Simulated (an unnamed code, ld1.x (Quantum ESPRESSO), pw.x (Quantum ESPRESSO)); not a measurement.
What a changed setting does to a pw.x run (fcc Cl)

Potential: norm-conserving RRKJ (Kleinman–Bylander form), ld1.x (Quantum ESPRESSO) 7.5, PBEsol; core [Ne], reference 3s1 3p6; waves: 3p (bound): rc 1.40 bohr; 3d channel at -0.1 Ry: rc 1.10 bohr; 3s (bound): rc 1.40 bohr; local part: the s channel; core correction: a·sin(br)/r model core inside 0.95 bohr.

The reference run (k-mesh 13³, cutoffs 85/340 Ry, Fermi–Dirac 0.01 Ry, mixing_beta 0.4, conv_thr 1e-9, no spin) gives -0.13 GPa at 19.300 Å³/atom, where all-electron LAPW gives -0.05 GPa. This run, with its own iteration cap, changes occupations to fixed, a wrong or extreme entry chosen on purpose.

```
&control
  calculation='scf', prefix='x', pseudo_dir='./', outdir='./tmp', tstress=.true., disk_io='none'
/
&system
  ibrav=0, nat=1, ntyp=1, ecutwfc=85, ecutrho=340, nbnd=11,
  occupations='fixed'
/
&electrons
  conv_thr=1e-09, mixing_beta=0.4, electron_maxstep=70
/
ATOMIC_SPECIES
Cl 1.0 Cl.UPF
CELL_PARAMETERS angstrom
  0.00000000 2.12900054 2.12900054
  2.12900054 0.00000000 2.12900054
  2.12900054 2.12900054 0.00000000
ATOMIC_POSITIONS crystal
Cl 0.0000 0.0000 0.0000
K_POINTS automatic
13 13 13 0 0 0
```

```bash
pw.x < Cl.scf.in > Cl.scf.out
```

How does the run end?

It stops with "electrons: charge is wrong: smearing is needed".

```
Message from routine setup:
     the system is metallic, specify occupations
     Message from routine setup:
     using ibrav=0 with symmetry is DISCOURAGED, use correct ibrav instead
     lattice parameter (alat)  =       5.6897  a.u.
     unit-cell volume          =     130.2429 (a.u.)^3
     number of electrons       =         7.00
     number of Kohn-Sham states=           11
     kinetic-energy cutoff     =      85.0000  Ry
     charge density cutoff     =     340.0000  Ry
     scf convergence threshold =      1.0E-09
     Exchange-correlation= PBESOL
     number of k points=    84
     iteration #  1     ecut=    85.00 Ry     beta= 0.40
     Error in routine electrons (1):
     charge is wrong: smearing is needed
```

The run took about 6.2 s on one core of a shared host (Neoverse-V2, 96 threads, 742 GiB, load 48).
